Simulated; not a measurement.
A trial cell of Al3GaSb4, before relaxation:

```cif
data_structure
_symmetry_space_group_name_H-M 'P 1'
_symmetry_Int_Tables_number 1
_cell_length_a 4.0348
_cell_length_b 4.0348
_cell_length_c 11.4122
_cell_angle_alpha 90.000
_cell_angle_beta 90.000
_cell_angle_gamma 90.000
_cell_volume 185.79
loop_
_atom_site_label
_atom_site_type_symbol
_atom_site_fract_x
_atom_site_fract_y
_atom_site_fract_z
_atom_site_occupancy
Al1 Al 0.50000 0.50000 0.25000 1
Al2 Al 0.00000 0.00000 0.50000 1
Al3 Al 0.50000 0.50000 0.75000 1
Ga1 Ga 0.00000 0.00000 0.00000 1
Sb1 Sb 0.50000 0.00000 0.37500 1
Sb2 Sb 0.00000 0.50000 0.62500 1
Sb3 Sb 0.50000 0.00000 0.87500 1
Sb4 Sb 0.00000 0.50000 0.12500 1
```

Level of theory: DFT PBE, scalar-relativistic, plane waves, PAW. Cutoff 420 eV, Gaussian smearing, Γ-centred meshes. Cell and atoms relax first on a coarse mesh and then on a converged one. In between, the cell is made exact in the group found at 0.06 Å. The steps can't lower the symmetry of their start. No spin polarisation.

A guess keeps its type if space group and coordination stay and the shape of the cell changes little (axis ratios within about 15 %, angles within 6°); the volume may change.

Problem. Will the relaxed cell still be of the starting type?

Solution. It keeps its type. The symmetry stays P-4m2 (No. 115). The volume per atom grows by 29.7 %, from 23.2 to 30.1 Å³. The shortest distance goes from 2.47 Å (Al–Sb and Ga–Sb) to 2.69 Å (Al–Sb and Ga–Sb). The ratio c/a of the conventional cell changes by a factor of 1.00. Counting neighbours within 15 % of an atom's shortest distance, the start has Al 4, Ga 4, Sb 4 and the end Al 4, Ga 4, Sb 4.

Formation energies are uncorrected and refer to the elements' standard structures at the same level.

Problem. At what energy does it end?

Solution. −0.167 eV/atom. Whether it is stable depends on the other phases of the system, which aren't compared here.

The last run used a 6×6×4 mesh (in the run's order of axes) for its 8-atom cell and Gaussian smearing of 0.02 eV. These runs have no spin–orbit coupling, which can matter for Sb. A structure relaxed within its symmetry needn't be a true minimum.

Wall-clock times with 8 atoms in the input, where recorded: PBE single point, 8.6 s; PBE cell relaxation (2 runs), 74 s to 2.3 min each. They ran on one thread of Intel Xeon Platinum 8259CL (Skylake/Cascade Lake). Launch command: `dft run input.yaml --threads 1 --pin off --max-ram 2560MiB --backend cpu --events-out ev --progress --plain --runs-dir out`. The times give a sense of scale, and aren't a controlled comparison. The hosts were shared, and the program was a development build.
